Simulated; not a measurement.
Level of theory: DFT PBE, scalar-relativistic, plane waves, PAW. All cells share a 420 eV cutoff and Γ-centred k meshes spaced about 0.3 Å⁻¹ or finer (0.25 for metals, 2π included). No spin polarisation in the final relaxations.

All energies are static (0 K, no zero-point motion). All come from trial cells, and lower structures may exist.

Problem. Order these relaxed structures of BeCd₂S₃ by energy, lowest first, with the energy over the lowest of them.
A.

```
Be Cd S
1.0
     5.90631   -3.41622    0.00000
     5.90631    3.41622    0.00000
     0.00000    0.00000    6.35261
Be Cd S
2 4 6
Direct
  0.15282 0.84718 0.50153
  0.84718 0.15282 0.00153
  0.83261 0.48539 0.50449
  0.16739 0.51461 0.00449
  0.51461 0.16739 0.50449
  0.48539 0.83261 0.00449
  0.45634 0.83547 0.40644
  0.16453 0.54366 0.40644
  0.87811 0.12189 0.34211
  0.83547 0.45634 0.90644
  0.54366 0.16453 0.90644
  0.12189 0.87811 0.84211
```

B.

```
Be Cd S
1.0
    -1.92983    1.92983    8.71102
     1.92983   -1.92983    8.71102
     1.92983    1.92983   -8.71102
Be Cd S
1 2 3
Direct
  0.00000 0.00000 0.00000
  0.65617 0.65617 0.00000
  0.34383 0.34383 0.00000
  0.43860 0.93860 0.50000
  0.06140 0.56140 0.50000
  0.75000 0.25000 0.50000
```

C.

```
Be Cd S
1.0
    -1.93435    5.88109    2.83584
     1.93435   -5.88109    2.83584
     1.93435    5.88109   -2.83584
Be Cd S
1 2 3
Direct
  0.99008 0.99008 0.00000
  0.65242 0.99298 0.65944
  0.33354 0.99298 0.34056
  0.18805 0.68805 0.50000
  0.63486 0.78296 0.85190
  0.93106 0.78296 0.14810
```

D.

```
Be Cd S
1.0
     3.38104   -5.96569    0.00000
     3.38104    5.96569    0.00000
    -2.05158    0.00000    6.35742
Be Cd S
2 4 6
Direct
  0.07192 0.92066 0.49370
  0.92066 0.07192 0.99370
  0.40939 0.58100 0.49835
  0.76345 0.24304 0.49944
  0.58100 0.40939 0.99835
  0.24304 0.76345 0.99944
  0.75304 0.58245 0.39674
  0.03873 0.16058 0.33874
  0.33730 0.88843 0.39803
  0.58245 0.75304 0.89674
  0.16058 0.03873 0.83874
  0.88843 0.33730 0.89803
```

Solution. A (0 meV/atom), D (16 meV/atom), C (29 meV/atom), B (64 meV/atom). Forms: A Be and Cd ordered on wurtzite sites, Cmc2_1; D Be and Cd ordered on zinc blende sites, Cc; C Be and Cd ordered on zinc blende sites, Imm2; B Be and Cd ordered on zinc blende sites, I-4m2. Counting S atoms around Be and Cd (those within 1.25 times the shortest such distance or 1.15 times the sum of covalent radii): A has Be 4, Cd 4; D has Be 4, Cd 4; C has Be 4, Cd 4; B has Be 4, Cd 4.

With atoms moved at random, Cmc2_1, Cc and Imm2 came back. Without a clear test, and held by symmetry: I-4m2.

Some candidate types were left out of the draw beforehand, so a known form may be missing.

Time and hardware: 8 of the runs behind this (PBE cell relaxation; inputs of 6 to 12 atoms) took 21 s to 5.8 min of wall time each (median 97 s), on one thread of Intel Xeon at 2.7 GHz. Launch command: `dft run input.yaml --threads 1 --pin off --max-ram 2560MiB --backend cpu --events-out ev --progress --plain --runs-dir out`. The hosts were shared, so the times are rough. The program was a development build.
